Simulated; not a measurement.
The calculation used an electronic-structure code, DFT PBE, scalar-relativistic, plane waves, PAW. Settings: cutoff 420 eV, Γ-centred meshes spaced at most about 0.3 Å⁻¹, and about 0.25 Å⁻¹ or finer for metals (2π included), Gaussian smearing. No spin polarisation in the final relaxations.

Each of these unrelaxed guesses is relaxed in cell and atoms within its symmetry. A guess keeps its type if space group and coordination stay and the shape of the cell changes little (axis ratios within about 15 %, angles within 6°); the volume may change.

1. ZnSnN2

```cif
data_structure
_symmetry_space_group_name_H-M 'P4/mmm'
_symmetry_Int_Tables_number 123
_cell_length_a 4.0842
_cell_length_b 4.0842
_cell_length_c 3.3653
_cell_angle_alpha 90.000
_cell_angle_beta 90.000
_cell_angle_gamma 90.000
_cell_volume 56.14
loop_
_atom_site_label
_atom_site_type_symbol
_atom_site_symmetry_multiplicity
_atom_site_Wyckoff_symbol
_atom_site_fract_x
_atom_site_fract_y
_atom_site_fract_z
_atom_site_occupancy
Zn1 Zn 1 d 0.50000 0.50000 0.50000 1
Sn1 Sn 1 a 0.00000 0.00000 0.00000 1
N1 N 2 f 0.00000 0.50000 0.00000 1
```

2. InGa2P3

```cif
data_structure
_symmetry_space_group_name_H-M 'I-4m2'
_symmetry_Int_Tables_number 119
_cell_length_a 3.8674
_cell_length_b 3.8674
_cell_length_c 16.4080
_cell_angle_alpha 90.000
_cell_angle_beta 90.000
_cell_angle_gamma 90.000
_cell_volume 245.41
loop_
_atom_site_label
_atom_site_type_symbol
_atom_site_symmetry_multiplicity
_atom_site_Wyckoff_symbol
_atom_site_fract_x
_atom_site_fract_y
_atom_site_fract_z
_atom_site_occupancy
In1 In 2 a 0.00000 0.00000 0.00000 1
Ga1 Ga 4 e 0.50000 0.50000 0.16667 1
P1 P 4 f 0.00000 0.50000 0.41667 1
P2 P 2 d 0.50000 0.00000 0.25000 1
```

3. Hf3Ge

```cif
data_structure
_symmetry_space_group_name_H-M 'P-62m'
_symmetry_Int_Tables_number 189
_cell_length_a 4.8027
_cell_length_b 4.8027
_cell_length_c 4.4188
_cell_angle_alpha 90.000
_cell_angle_beta 90.000
_cell_angle_gamma 120.000
_cell_volume 88.27
loop_
_atom_site_label
_atom_site_type_symbol
_atom_site_symmetry_multiplicity
_atom_site_Wyckoff_symbol
_atom_site_fract_x
_atom_site_fract_y
_atom_site_fract_z
_atom_site_occupancy
Hf1 Hf 3 f 0.42299 0.00000 0.00000 1
Ge1 Ge 1 a 0.00000 0.00000 0.00000 1
```

Problem. Which guesses survive the relaxation?

Solution. Guesses 1 and 2 keep their type.

| guess | kept | start group | end group | V start (Å³/atom) | V end | b/a and c/a, end over start | nearest neighbours start | nearest neighbours end |
| --- | --- | --- | --- | --- | --- | --- | --- | --- |
| 1 | yes | P4/mmm | P4/mmm | 14.0 | 13.6 | 1.00, 0.92 | N 2, Sn 4, Zn 8 | N 2, Sn 4, Zn 8 |
| 2 | yes | I-4m2 | I-4m2 | 20.5 | 22.6 | 1.00, 1.01 | Ga 4, In 4, P 4 | Ga 4, In 4, P 4 |
| 3 | no | P-62m | P6/mmm | 22.1 | 21.9 | - | Ge 3, Hf 1 | Ge 8, Hf 8 |

Neighbours count within 15 % of an atom's shortest distance; end groups are read at 0.02 Å (0.05 Å in metals).

These runs have no spin–orbit coupling, which can matter for Hf. Cells relaxed within their symmetry can be saddle points.

Cost: 3 of the runs behind this (PBE cell relaxation; inputs of 4 to 6 atoms) took 2.5 to 4.7 min of wall time each, on one thread of Intel Xeon at 2.7 GHz. Launch command: `dft run input.yaml --threads 1 --pin off --max-ram 2560MiB --backend cpu --events-out ev --progress --plain --runs-dir out`. The hosts were shared, and the program was a development build.
